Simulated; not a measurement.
Level of theory: DFT PBE, scalar-relativistic, plane waves, PAW, and for the lanthanide a 4f-in-core norm-conserving potential. All cells share a 690 eV cutoff and Γ-centred k meshes spaced at most about 0.3 Å⁻¹ (about 0.25 or finer for metals, 2π included). No spin polarisation.

The zero of energy is the elements' standard structures at the same level; no fitted shifts are applied.

All energies are static (0 K, no zero-point motion). The comparison covers the computed candidates alone. Spin–orbit coupling, which can matter for Sb, is left out.

A search for SmSb gave 4 distinct relaxed structures, 1 of them from databases. Coordination counts Sb atoms around Sm (those within 1.25 times the shortest such distance or 1.15 times the sum of covalent radii, 1.27 where that leaves under three; a plus sign parts nearer from farther groups).

Problem. Which structure of SmSb came out lowest?

Solution. The one with the rock salt type, space group Fm-3m (No. 225), reached from: a cell as deposited in COD. It has a = 6.305 Å, 31.3 Å³/atom, no gap on the mesh. Sm is surrounded by 6 Sb at 3.15 Å; Sb is surrounded by 6 Sm at 3.15 Å. Its energy over the elements is −1.19 eV/atom. It is a structure that the Crystallography Open Database (COD) lists.

```
Sm Sb
1.0
     0.00000    3.15274    3.15274
     3.15274    0.00000    3.15274
     3.15274    3.15274    0.00000
Sm Sb
1 1
Cartesian
  3.1527 3.1527 3.1527
  0.0000 0.0000 0.0000
```

Problem. How much higher is the P6_3/mmc structure with 32.4 Å³/atom and coordination Sm 6 (reached from: TiSb type (P6_3/mmc))?

Solution. 108 meV/atom. It has the nickel arsenide type. It has no gap on its mesh.

Problem. How much higher is the Cmcm structure with 29.8 Å³/atom and coordination Sm 5+2 (reached from: NdPt type (Cmcm))?

Solution. 150 meV/atom. It has no gap on its mesh.

Some candidate types were left out of the draw beforehand, so a known form may be missing.

The lanthanide is trivalent by construction, without f bands, f moments or other valences. The reference runs of the other elements, and any phases without the lanthanide, used 420 eV, which shifts energies against them by under 10 meV/atom. The lanthanide's reference is the lowest of its hcp, dhcp and fcc cells.
